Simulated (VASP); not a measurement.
# F (Pm-3m) in VASP: notebook, part 2 of 2

VASP 6.6.1. The steps go on from the part before.

## 4. Electric field gradients, PBE (volume scaled by 0.98, PAW files)

INCAR

```
SYSTEM = F
PREC = Accurate
ENCUT = 520
EDIFF = 1E-8
ISMEAR = -1
SIGMA = 0.08
LREAL = .FALSE.
LASPH = .TRUE.
NELM = 60
ALGO = Fast
ISIF = 2
LWAVE = .FALSE.
LCHARG = .FALSE.
GGA = PE
LEFG = .TRUE.
NBANDS = 10
```

KPOINTS

```
regular mesh
0
G
  15 15 15
  0 0 0
```

POSCAR

```
F
1.0
    2.1793525354      0.0000000000      0.0000000000
    0.0000000000      2.1793525354      0.0000000000
    0.0000000000      0.0000000000      2.1793525354
F
1
Direct
    0.0000000000      0.0000000000      0.0000000000
```

Potentials or basis: VASP PAW PBE potentials, release 64 (F).

The run is started by

```console
> cat potpaw_PBE.64/F/POTCAR > POTCAR
> mpirun -np 1 vasp_std > vasp.out
```

OUTCAR:

```text
SYSTEM = F
   PREC = Accurate
   ENCUT = 520
   EDIFF = 1E-8
   ISMEAR = -1
   LREAL = .FALSE.
   LASPH = .TRUE.
   NELM = 60
   ISIF = 2
   GGA = PE

 ion  position               nearest neighbor table
   1  0.000  0.000  0.000-

  LATTYP: Found a simple cubic cell.
 ALAT       =     2.1793525354

  Lattice vectors:

 A1 = (   2.1793525354,   0.0000000000,   0.0000000000)
 A2 = (   0.0000000000,   2.1793525354,   0.0000000000)
 A3 = (   0.0000000000,   0.0000000000,   2.1793525354)

Analysis of symmetry for initial positions (statically):
=====================================================================
 Subroutine PRICEL returns:
 Original cell was already a primitive cell.

 Routine SETGRP: Setting up the symmetry group for a
 simple cubic supercell.

 Subroutine GETGRP returns: Found 48 space group operations
 (whereof 48 operations were pure point group operations)
 out of a pool of 48 trial point group operations.

The static configuration has the point symmetry O_h .

Analysis of symmetry for dynamics (positions and initial velocities):
=====================================================================
 Subroutine PRICEL returns:
 Original cell was already a primitive cell.

 Routine SETGRP: Setting up the symmetry group for a
 simple cubic supercell.

 Subroutine GETGRP returns: Found 48 space group operations
 (whereof 48 operations were pure point group operations)
 out of a pool of 48 trial point group operations.

The dynamic configuration has the point symmetry O_h .

[... 157 lines left out ...]
      4      -3.1754      1.59003
      5       9.5644      0.00000
      6      25.5140      0.00000
      7      25.5140      0.00000
      8      37.2221      0.00000
      9      37.2221      0.00000
     10      37.2221      0.00000
[... 287 lines left out ...]
 k-point    24 :       0.3333    0.2000    0.0000
  band No.  band energies     occupation
      1     -24.2322      2.00000
      2      -6.5214      2.00000
      3      -4.3633      2.00000
      4      -2.7010      0.02041
      5      13.9570      0.00000
      6      22.1893      0.00000
      7      26.3903      0.00000
      8      32.5188      0.00000
      9      35.9392      0.00000
     10      41.1813      0.00000

 [... further k-points ...]

------------------------ aborting loop because EDIFF is reached ----------------------------------------

  FORCE on cell =-STRESS in cart. coord.  units (eV):
  Direction    XX          YY          ZZ          XY          YZ          ZX
  --------------------------------------------------------------------------------------
  -------------------------------------------------------------------------------------
  Total        0.0326186      0.0326186      0.0326186     -0.0000000     -0.0000000      0.0000000
  in kB        5.0488626      5.0488626      5.0488626     -0.0000000     -0.0000000      0.0000000
  external PRESSURE =       5.0488626 kB  Pullay stress =       0.0000000 kB

 VOLUME and BASIS-vectors are now :
 -----------------------------------------------------------------------------
  energy-cutoff  :      520.00
  volume of cell :       10.35
      direct lattice vectors                 reciprocal lattice vectors
     2.179352535  0.000000000  0.000000000     0.458851876  0.000000000  0.000000000
     0.000000000  2.179352535  0.000000000     0.000000000  0.458851876  0.000000000
     0.000000000  0.000000000  2.179352535     0.000000000  0.000000000  0.458851876

 POSITION                                       TOTAL-FORCE (eV/Angst)
 -----------------------------------------------------------------------------------
      0.00000      0.00000      0.00000         0.000000      0.000000      0.000000
 -----------------------------------------------------------------------------------
    total drift:                                0.000000      0.000000      0.000000

  FREE ENERGIE OF THE ION-ELECTRON SYSTEM (eV)
  ---------------------------------------------------
  free  energy   TOTEN  =        -1.0599603069 eV

  energy  without entropy=       -1.0226129808  energy(sigma->0) =       -1.04128664

 Electric field gradients (V/A^2)
---------------------------------------------------------------------
 ion       V_xx      V_yy      V_zz      V_xy      V_xz      V_yz
---------------------------------------------------------------------
   1       0.000     0.000     0.000     0.000    -0.000    -0.000
---------------------------------------------------------------------

 Electric field gradients after diagonalization (V/A^2)
 (convention: |V_zz| > |V_xx| > |V_yy|)
----------------------------------------------------------------------
 ion       V_xx      V_yy      V_zz     asymmetry (V_yy - V_xx)/ V_zz
----------------------------------------------------------------------
   1       0.000     0.000     0.000      -0.229
----------------------------------------------------------------------

           NMR quadrupolar parameters

 Cq : quadrupolar parameter    Cq=e*Q*V_zz/h
 eta: asymmetry parameters     (V_yy - V_xx)/ V_zz
 Q  : nuclear electric quadrupole moment in mb (millibarn)
----------------------------------------------------------------------
 ion       Cq(MHz)       eta       Q (mb)
----------------------------------------------------------------------
   1       0.000      -0.229       1.000
----------------------------------------------------------------------
```

It took 4.5 s on 1 thread of AMD EPYC 9R45 (Zen 5), shared host; peak memory 0.08 GiB.

What came out:

| Quantity | Value |
| --- | --- |
| Free energy | -1.0600 eV |
| Pressure | 0.5 GPa |
| Band gap on the k mesh | none (metal or under the smearing width) |

Electric field gradients, principal values (V/Å²):
```
atom    Vxx    Vyy    Vzz
 1 F  0.000  0.000  0.000
```

Caveat: an odd number of electrons without spin polarisation forces a metal; a magnetic or distorted state may lie lower.

## 5. Overview

```tsv
cell	gap on the mesh (eV)	pressure (GPa)
volume scaled by 1.06, PAW files	none	-3.7
volume scaled by 0.9405, PAW files	none	3.5
volume scaled by 0.98, PAW files	none	0.5
```

Alike in all rows: task electric field gradients; level PBE; potentials or basis VASP PAW PBE potentials, release 64 (F); no spin polarisation; k mesh 15 × 15 × 15; cutoff (eV) 520; smearing fermi-dirac 0.08 eV.

Caveats: an odd number of electrons without spin polarisation forces a metal; a magnetic or distorted state may lie lower.

Absolute energies hang on the potentials; compare differences alone.
